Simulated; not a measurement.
SiO2: computed properties

Method: DFT PBE, scalar-relativistic, plane waves, PAW.

Plane waves to 420 eV, a k mesh through Γ of 8×8×6 on the computed 3-atom cell and Gaussian smearing (0.02 eV); no spin polarisation.

The structure is relaxed at this level of theory with its symmetry kept, and needn't be the ground state of this composition.

```
Si O
1.0
     2.00423   -2.00439    0.01307
     2.00423    2.00439    0.01307
    -0.07397    0.00000    5.02882
Si O
1 2
Direct
  0.00005 0.99995 0.50000
  0.00179 0.50169 0.67069
  0.49831 0.99821 0.32931
```

* Space group: C2 (No. 5)
* Volume per atom: 13.47 Å³
* Formation energy from the elements' standard states (uncorrected): -2.534 eV/atom
* Kohn–Sham band gap: 5.07 eV, indirect from (0.245, 0.245, -0.031) to Γ
* Orbital (Löwdin) character of the top 1 eV of the valence band: O 2p 97 %
* Orbital (Löwdin) character of the lowest 1 eV of the conduction band: Si 3s 50 %, O 2s 22 %, O 2p 12 %, Si 3p 7 %, unprojected 9 %
* Electron masses at the edge by direction of the standard setting (m_e; one valley, along these axes only; no spin-orbit coupling): x: 0.43; y: 0.43; z: 0.77
* Hole masses at the edge by direction of the standard setting (m_e; one valley, along these axes only; no spin-orbit coupling): x: 2.2; y: 5.7; z: over 30
* Bader charge by site (e): Si (1 in the cell) 3.25, O (2 in the cell) -1.62

The cell holds layers, chains or molecules and no dispersion correction was added, so their binding is poorly described.

Another cell of SiO2 relaxed alike, in Cc, lies 251 meV/atom lower, so this cell isn't the stable form at this level.

The cell was found from a structure generator's guess, not taken from experiment. Kohn–Sham gaps at this level usually fall short of measured ones. Löwdin shares on free-atom orbitals overweight diffuse shells in the empty bands.

Wall time of the runs, where recorded: PBE single point (3 atoms), 42 s; PBE cell relaxation (2 runs, 3 to 12 atoms), 50 to 88 s each. They ran on one thread of Intel Xeon Platinum 8488C (Sapphire Rapids). Launch command of the longest: `dft run input.yaml --threads 1 --pin off --max-ram 2560MiB --backend cpu --events-out ev --progress --plain --runs-dir out`. The times give a sense of scale, and aren't a controlled comparison. The hosts were shared, and the program was a development build.
